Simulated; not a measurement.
Level of theory: DFT, PBEsol, scalar-relativistic, collinear spin; plane waves to 420 eV with PAW datasets, Γ-centred 8×8×8 mesh, 0.05 eV Gaussian smearing; PAW files: the program's generated set soft_2.

A compound XI2 has these computed properties.

```
Space group                                           : Fm-3m (No. 225)
Conventional cell                                     : a = 7.796 Å, b = 7.796 Å, c = 7.796 Å, α = 90.00°, β = 90.00°, γ = 90.00°
Volume                                                : 39.48 Å³/atom
Band gap                                              : 0.52 eV
Smallest direct gap                                   : 0.52 eV (over both spins)
Magnetic state                                        : ferromagnetic (the only order tried)
Site spin moments                                     : X 6.93 μB
Spin moment of the cell                               : 7.00 μB
f electrons (orthogonalised atomic orbitals)          : X 7.01
Formation energy from the elements (0 K, uncorrected) : -1.56 eV/atom
Bulk modulus (Birch–Murnaghan)                        : 26 GPa
Pressure derivative B0′                               : 4.6
```

Sites: X on 4a, I on 8c.

Which element is X?
A. Gd
B. Eu
C. Pm
D. Sm

B. X is Eu, so the compound is EuI2.

This is a trial structure; measured cells of the compound in the Crystallography Open Database are in space groups P21/c, Pnma.

Semilocal functionals without a U place occupied f levels too high and empty ones too low, so gaps that touch them come out too small. These numbers lack spin–orbit coupling. The run wasn't fully tested for a lower electronic state. Site moments are of spin, integrated over atomic spheres. No antiparallel order was tried.

Timing: 5 of the runs behind this (inputs of 3 atoms) took 5.2 to 12 s of wall time each (median 6.8 s), on 4 threads (processor not recorded). The program was a development build.
